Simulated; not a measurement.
Runs of the program on AgAu. It takes space group Fm-3m (No. 225, cubic). The conventional cell has a = 5.168 Å, b = 5.168 Å, c = 5.168 Å, α = 90.00°, β = 90.00°, γ = 90.00°. Ag (site symmetry m-3m) is surrounded by 6 Au at 2.58 Å. Au (site symmetry m-3m) has 6 Ag at 2.58 Å as nearest neighbours. The cell was built by a generator and needn't be a form met in nature.

| task | level | spin | cell | k mesh | points for each segment of the path | gap on the mesh (eV) | pressure (GPa) | relaxed volume (Å³/atom) |
| --- | --- | --- | --- | --- | --- | --- | --- | --- |
| relaxation of cell and atoms | PBEsol0 | off | relaxed | 5 × 5 × 5 | - | none | 0.0 | 19.72 |
| relaxation of cell and atoms | PBE0 | off | relaxed | 5 × 5 × 5 | - | none | 0.0 | (a) |
| single point | PBEsol0 | off | as given | 5 × 5 × 5 | - | 0.63 | 17.3 | - |
| relaxation of cell and atoms | B3LYP | off | relaxed | 5 × 5 × 5 | - | none | 0.0 | 22.08 |
| single point | B3LYP | off | as given | 5 × 5 × 5 | - | none | 33.5 | - |
| band structure | HSE06 | off | as given | 5 × 5 × 5 | 4 | - | (b) | - |
| single point | PBE0 | SOC, no magnetisation | as given | 4 × 4 × 4 | - | none | 23.4 | - |
| single point | PBE0 | off | as given | 5 × 5 × 5 | - | 0.63 | 23.1 | - |

Alike in all rows: potentials or basis built-in PAW; cutoff (eV) 420; smearing fermi-dirac 0.05 eV; the mesh is coarse, so values aren't converged.

**Question.** Fill in the values left out.

**Answer.** (a) 20.69; (b) 23.8.

Caveats: all runs use coarse meshes; the PAW data sets come from PBE, with cores solved anew for the run's functional, which leaves a small shift of forces and pressure; the thresholds are loose for stress (some runs); so large a pressure means that the cell lies far from this level's equilibrium, or that cutoff or potentials fall short (some runs); the plane-wave basis is chosen anew once the cell has moved, so the energies of steps on either side of that aren't comparable (some runs); spin-orbit coupling is left out, which moves the levels of the heavy elements (some runs); the volume moved by over 15 % (some runs); odd divisions of the mesh miss points on the zone boundary, where band edges often lie, so the gap on the mesh can be too wide (some runs).

A k mesh can miss the band edges, and rows without SOC leave out spin-orbit coupling on Ag, Au.

A gap of «none» marks a metal or a gap under the smearing width.

Cost: 8 timed runs behind this (inputs of 2 atoms) needed 12 to 75 s of wall time each (median 30 s), on one NVIDIA H100 GPU, with 2 threads of AMD EPYC 7R13 (Zen 3). Of these: PBE0 single point, 12 s; B3LYP single point, 12 s; PBE0 single point with spin-orbit coupling, 27 s; HSE06 band structure, 32 s; PBEsol0 cell relaxation, 49 s; B3LYP cell relaxation, 75 s. Each time covers all that its run computed. The hosts were shared, and the program was a development build.
